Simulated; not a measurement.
## Calculated coordination and Mo-95 quadrupole coupling for Si₃Mo₅

Cell: a COD entry whose atoms were relaxed with PBE, the cell held.

Space group I4/mcm (No. 140); a = 9.6200, c = 4.9000 Å.

```
site  Wyckoff  site symmetry       x       y       z
 Si1       4a            422  0.0000  0.0000  0.2500
 Si3       8h           m.2m  0.6674  0.1674  0.5000
 Mo7       4b           -42m  0.5000  0.0000  0.7500
 Mo9      16k            m..  0.0767  0.2240  0.0000
```

One atom of each set is listed; the run and its k-mesh use a cell of 16 atoms with edges of 7.23, 7.23, 7.23 Å.

The numbers come from a DFT calculation (PBEsol, plane waves and PAW, scalar-relativistic, 420 eV cutoff, Γ-centred 8×8×8 k-points, Fermi–Dirac smearing 0.05 eV).

Q(Mo-95) = -22.00 mb.

(1) Order the Mo environments from the weakest to the strongest quadrupole coupling.
A. Mo7: 10 Mo at 2.45–3.02 Å, 4 Si at 2.59 Å
B. Mo9: 6 Si at 2.52–2.80 Å, 9 Mo at 2.71–3.22 Å

## Answers

(1) A (0.788 MHz, η = 0.00), B (2.44 MHz, η = 0.80).

An axis of threefold or higher order runs through Mo7, so V_zz lies along it and η is zero.

The run finds no gap above 0.1 eV (a metal, or nearly one), so the gradients can move by 10 % or more with the k-mesh. Without spin–orbit coupling (the program notes it for Mo) the gradients can shift by some per cent, and by up to a factor of two, as the program warns.

The run behind this (16 atoms in its input) took 21 s of wall time on 4 threads of Intel Xeon Platinum 8375C (Ice Lake), with a peak memory of 1.5 GiB. Launch command: `dft run input.yaml --threads 4 --pin off --max-ram 8192MiB --backend cpu --events-out ev --progress --plain --runs-dir out`. The host was shared with other jobs. The program was a development build.
